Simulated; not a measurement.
YbO: projected DOS by orbital

```xyz
2
Lattice="0.0000 2.4093 2.4093 2.4093 0.0000 2.4093 2.4093 2.4093 0.0000" Properties=species:S:1:pos:R:3 pbc="T T T"
Yb    0.0000    0.0000    0.0000
O     2.4093    2.4093    2.4093
```

Atoms are numbered in the order listed.

The structure comes from a relaxation in the same program, started in the rocksalt type, and has space group Fm-3m. Whether it is a known phase or the ground state wasn't checked.

Semilocal functionals without a Hubbard term describe localised f shells poorly; where the shell is localised, the real material differs.

Spin–orbit coupling is left out, though it moves levels of the heavy atoms by tenths of an eV or more.

All numbers below come from DFT, PBE, all-electron LAPW, scalar-relativistic.

Numerical set-up: a Γ-centred 15×15×15 k mesh, Fermi–Dirac smearing of 0.05 eV, basis error target 0.25 meV/atom, no spin polarisation.

States per eV for one atom of each kind, in 0.4 eV bins named by their centres, from the Fermi level, projected on a minimal set of Löwdin-orthogonalised atomic shells; orbitals are real harmonics on the Cartesian axes, equal curves share a column, and empty bins are left out, as is all above 2.2 eV, near the top of the computed bands.

Yb1 4f:

```
# E all fz3 fxz2=fyz2 fz(x2-y2) fxyz fx(x2-3y2)=fy(3x2-y2)
-6.7 0.01 0.00 0.00 0.00 0.00 0.00
-6.3 0.02 0.00 0.00 0.00 0.00 0.00
-5.9 0.02 0.00 0.00 0.00 0.00 0.00
-5.5 0.04 0.01 0.01 0.01 0.00 0.01
-5.1 0.09 0.02 0.01 0.01 0.00 0.02
-4.7 0.08 0.02 0.01 0.00 0.00 0.02
-0.7 4.42 0.51 0.34 0.25 2.15 0.41
-0.3 29.60 4.29 4.53 4.67 2.72 4.43
0.1 0.20 0.05 0.03 0.02 0.02 0.03
0.5 0.11 0.02 0.01 0.01 0.02 0.02
0.9 0.08 0.01 0.01 0.01 0.02 0.01
1.3 0.06 0.01 0.01 0.00 0.02 0.01
1.7 0.05 0.01 0.01 0.00 0.01 0.01
2.1 0.05 0.01 0.01 0.00 0.02 0.01
```

Yb1 5d:

```
# E all dz2=dx2-y2 dxz=dyz=dxy
-7.1 0.09 0.00 0.03
-6.7 0.28 0.01 0.09
-6.3 0.30 0.02 0.09
-5.9 0.16 0.02 0.04
-5.5 0.61 0.23 0.05
-5.1 0.59 0.12 0.12
-4.7 0.11 0.02 0.03
-0.7 0.56 0.00 0.19
-0.3 0.16 0.02 0.04
0.1 0.09 0.00 0.03
0.5 0.21 0.00 0.07
0.9 0.31 0.00 0.10
1.3 0.41 0.01 0.13
1.7 0.53 0.01 0.17
2.1 0.81 0.02 0.26
```

O2 2p:

```
# E all pz=px=py
-7.1 0.18 0.06
-6.7 0.72 0.24
-6.3 1.17 0.39
-5.9 0.86 0.29
-5.5 3.13 1.04
-5.1 4.15 1.38
-4.7 1.63 0.54
-0.3 0.16 0.05
0.1 0.02 0.01
0.5 0.03 0.01
0.9 0.05 0.02
1.3 0.06 0.02
1.7 0.09 0.03
2.1 0.14 0.05
```

Time and hardware: the run behind this (2 atoms in its input) took 73 s on one thread (processor not recorded). The program was a development build.
